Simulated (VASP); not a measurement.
## InAs (strained zincblende): one PBE single-point calculation in two programs

```xyz
2
Lattice="0.0291 3.0837 3.0837 3.0837 0.0291 3.0837 3.0837 3.0837 0.0291" Properties=species:S:1:pos:R:3 pbc="T T T"
In    0.0047    0.0047    0.0047
As    1.5444    1.5444    1.5444
```

Each program uses its own PAW datasets. VASP's cell holds 18 valence electrons and the unnamed code's 28. The unnamed code's stress includes a Pulay correction; VASP's doesn't.

Cutoffs: 520 eV in VASP, 420 eV in the unnamed code. k meshes: 8×8×8 and 8×8×8.

```tsv
	VASP	unnamed code
gap between bands v and c	0.00 eV	0.00 eV
least direct gap	0.00 eV	0.00 eV
pressure	1.3 GPa	1.2 GPa
```

Band v is the last that the valence electrons fill when counted band by band, and c is the next. Levels in eV from the top of v, the unnamed code:

```tsv
point	v−1	v	c	c+1
Γ	-0.09	0.00	0.00	3.78
X	-2.25	-2.16	1.59	2.04
K	-3.07	-1.89	2.03	4.23
L	-1.00	-0.94	0.80	4.60
W	-2.80	-2.70	3.97	4.26
```

VASP:

| point | v−1 | v | c | c+1 |
| --- | --- | --- | --- | --- |
| Γ | -0.09 | 0.00 | 0.00 | 3.77 |
| X | -2.25 | -2.16 | 1.58 | 2.03 |
| K | -3.08 | -1.89 | 2.03 | 4.22 |
| L | -1.00 | -0.94 | 0.79 | 4.59 |
| W | -2.80 | -2.70 | 3.97 | 4.25 |

Run time: the PBE single point behind this (2 atoms in its input) took 19 s on one MPI rank of Intel Xeon 6975P-C. The command was `mpirun -np 1 vasp_std`. The host was shared with other jobs.
